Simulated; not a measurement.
# YP: a single-point run

Wanted: a converged single-point run for YP, and a check of what comes out. The structure is shown as the input types it.

Program: an electronic-structure code. Level of theory: density functional or hybrid calculation with the settings of its input, plane waves (as first typed). These are calculated values, not measurements.

2 further runs of the same task are left out: 2 that didn't finish.

## (1) Starting point

The structure is cubic, space group Fm-3m (No. 225). The conventional cell has a = 5.684 Å, b = 5.684 Å, c = 5.684 Å, α = 90.00°, β = 90.00°, γ = 90.00°. Y (site symmetry m-3m) has 6 P at 2.84 Å as nearest neighbours. P (site symmetry m-3m) has 6 Y at 2.84 Å as nearest neighbours.

Structure file:

```
Y P
1.0
     0.00000    2.84194    2.84194
     2.84194    0.00000    2.84194
     2.84194    2.84194    0.00000
Y P
1 1
Cartesian
  0.0000 0.0000 0.0000
  2.8419 2.8419 2.8419
```

## (2) Running it

Contents of input.yaml:

```yaml
crystal:
  lattice:
    - [0.0, 2.8419402559, 2.8419402559]
    - [2.8419402559, 0.0, 2.8419402559]
    - [2.8419402559, 2.8419402559, 0.0]
  atoms:
    - { symbol: "Y", position: [0.0, 0.0, 0.0] }
    - { symbol: P, position: [0.5, 0.5, 0.5] }
kpoints:
  mp_grid: { grid: [6, 6, 6] }
hamiltonian:
  xc: pbe
scf:
  occupations: { method: fermi_dirac, width: 0.02 }
  n_extra_bands: 4
  max_iter: 63
output:
  forces: true
  stress: true
  eigenvalues: true
basis:
  ecutwfc: 120
```

Run with:

```sh
$ dft run input.yaml --threads 4 --pin off --max-ram 3686MiB --backend cpu --events-out ev --progress --plain --runs-dir out
```

Q: Will this input give a usable result? If not, why, and what should change?

This run ends as converged, with warnings (cutoff below recommended). Its log warns: «basis.ecutwfc = 120 eV is below the records' recommended 420 eV ...»

Look at the input: basis.ecutwfc is 120. With so few plane waves the basis is incomplete by a wide margin. The potentials' recommended cutoff is 420 eV.

To check: delete basis.ecutwfc (the default then holds).

Timing: of two timed runs behind this (inputs of 2 atoms), the shorter took 0.18 s of wall time and the longer 0.35 s, on 4 threads (processor not recorded). For example: PBE single point, 0.35 s. The program was a development build.
